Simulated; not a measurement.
# Ti2WC3: competing structures

All numbers below come from DFT PBE, scalar-relativistic, plane waves, PAW. Settings: cutoff 420 eV, Γ-centred meshes spaced at most about 0.3 Å⁻¹, and about 0.25 Å⁻¹ or finer for metals (2π included), Gaussian smearing. No spin polarisation.

Energies over the elements count from the elements' standard structures at the same level, with no fitted energy shifts.

These are static total energies at zero pressure. Larger cells and other orderings weren't all tried, so the list isn't exhaustive. The k mesh leaves some 4 meV/atom of noise in the energy of each metallic cell. These runs have no spin–orbit coupling, which can matter for W. The reference form of C is held partly by dispersion forces, which this level lacks.

Invented guesses were relaxed alike, and ends that match in structure were merged. ΔE counts from the first row. Coordination counts C atoms around Ti and W (those within 1.25 times the shortest such distance or 1.15 times the sum of covalent radii). The ends were matched against large subsets of the Crystallography Open Database and the Materials Project, so a missing match doesn't prove that a structure is unreported.

| # | reached from | type and space group | atoms | Å³/atom | coordination | ΔE (meV/atom) | gap on mesh (eV) | in databases | checks |
| --- | --- | --- | --- | --- | --- | --- | --- | --- | --- |
| 1 | Ti and W ordered on rock salt sites | P-3m1 (No. 164) | 6 | 10.2 | Ti 6, W 6 | 0 | 0.00 | no match | no imaginary mode at Γ (other wave vectors untested) |
| 2 | Ti and W ordered on tungsten carbide sites | P-6m2 (No. 187) | 6 | 10.7 | Ti 6, W 6 | 427 | 0.00 | no match | - |
| 3 | Ti and W ordered on tungsten carbide sites | P-62m (No. 189) | 6 | 10.8 | Ti 6, W 6 | 479 | 0.00 | no match | - |
| 4 | Ti and W ordered on tungsten carbide sites | R32 (No. 155) | 6 | 10.7 | Ti 6, W 6 | 487 | 0.00 | no match | - |

The lowest: Space group P-3m1 (No. 164), trigonal, a = 3.068 Å, c = 7.537 Å. Ti has 6 C at 2.17 Å, 9 Ti at 3.07 Å and 3 W at 3.08 Å; around W lie 6 C at 2.18 Å, 6 W at 3.07 Å and 6 Ti at 3.08 Å; around C on a site of symmetry 3m lie 3 Ti at 2.17 Å and 3 W at 2.18 Å; C on a site of symmetry -3m has 6 Ti at 2.17 Å. Its energy over the elements is −0.57 eV/atom. A negative formation energy is needed for stability but isn't enough: competing phases decide. An observed structure of this formula, if there is one, may be missing.

```cif
data_structure
_symmetry_space_group_name_H-M 'P 1'
_symmetry_Int_Tables_number 1
_cell_length_a 3.0677
_cell_length_b 3.0677
_cell_length_c 7.5374
_cell_angle_alpha 90.000
_cell_angle_beta 90.000
_cell_angle_gamma 120.000
_cell_volume 61.43
loop_
_atom_site_label
_atom_site_type_symbol
_atom_site_fract_x
_atom_site_fract_y
_atom_site_fract_z
_atom_site_occupancy
Ti1 Ti 0.33333 0.66667 0.66599 1
Ti2 Ti 0.66667 0.33333 0.33401 1
W1 W 0.00000 0.00000 0.00000 1
C1 C 0.66667 0.33333 0.83250 1
C2 C 0.00000 0.00000 0.50000 1
C3 C 0.33333 0.66667 0.16750 1
```

The second: Space group P-6m2 (No. 187), hexagonal, a = 2.986 Å, c = 8.303 Å. Ti has 6 C at 2.19–2.25 Å, 1 Ti at 2.71 Å and 1 W at 2.80 Å; around W lie 6 C at 2.19 Å and 2 Ti at 2.80 Å; C on a site of symmetry -6m2 is surrounded by 6 Ti at 2.19 Å; around C on a site of symmetry 3m lie 3 W at 2.19 Å and 3 Ti at 2.25 Å. Counting C atoms around Ti and W, the first and the second both have Ti 6, W 6. Shaken at random and relaxed again, row 1 came back. Cells without such a test can be saddle points. Some types were kept out of the candidates beforehand, so the set may lack a known form.
